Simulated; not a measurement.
**IrO2: reading a single point**

```
Ir O
1.0
     4.49127    0.00000    0.00000
     0.00000    4.49127    0.00000
     0.00000    0.00000    3.04156
Ir O
2 4
Direct
  0.00000 0.00000 0.00000
  0.50000 0.50000 0.50000
  0.30600 0.30600 0.00000
  0.19400 0.80600 0.50000
  0.69400 0.69400 0.00000
  0.80600 0.19400 0.50000
```

Single point with PBE, no spin polarisation. Cutoff 420 eV, PAW datasets, 8×8×11 Γ-centred k mesh, fermi-dirac filling (width 0.0287 eV).

(1) What do density and ELF say about some of the short contacts?

(2) Which element gives electrons and which takes them?

(3) Metal or insulator?

(4) Where is the largest force?

Origin: a known structure type with other elements, at an estimated volume, so it need not be a known compound. Caveats: many states at the Fermi level without spin polarisation, so a magnetic state may lie lower; correlation that this level lacks may open a gap in such a compound; atoms or cell far from equilibrium.

## Answers

(1) Ir–O at 1.94 Å: least valence density 0.97 e/Å³ and ELF 0.24 there. Both are smooth PAW fields, read partly inside the augmentation spheres.

(2) Bader charges in e: Ir +1.80, O -0.90. In the mean Ir gives up most and O takes most.

(3) It is a metal, with about 2.9 states/eV a cell as the mean within 0.25 eV of the Fermi level, mostly Ir d (56 %) and O p (42 %).

(4) The largest is on O3 (and as large on other atoms): 0.28 eV/Å, components (-0.20, -0.20, 0.00). It makes 0° with the line to a nearest neighbour, Ir1 at 1.94 Å, pointing towards it.

Cost: the run behind this (6 atoms in its input) took 44 s (wall time) on one thread (processor not recorded). The program was a development build.
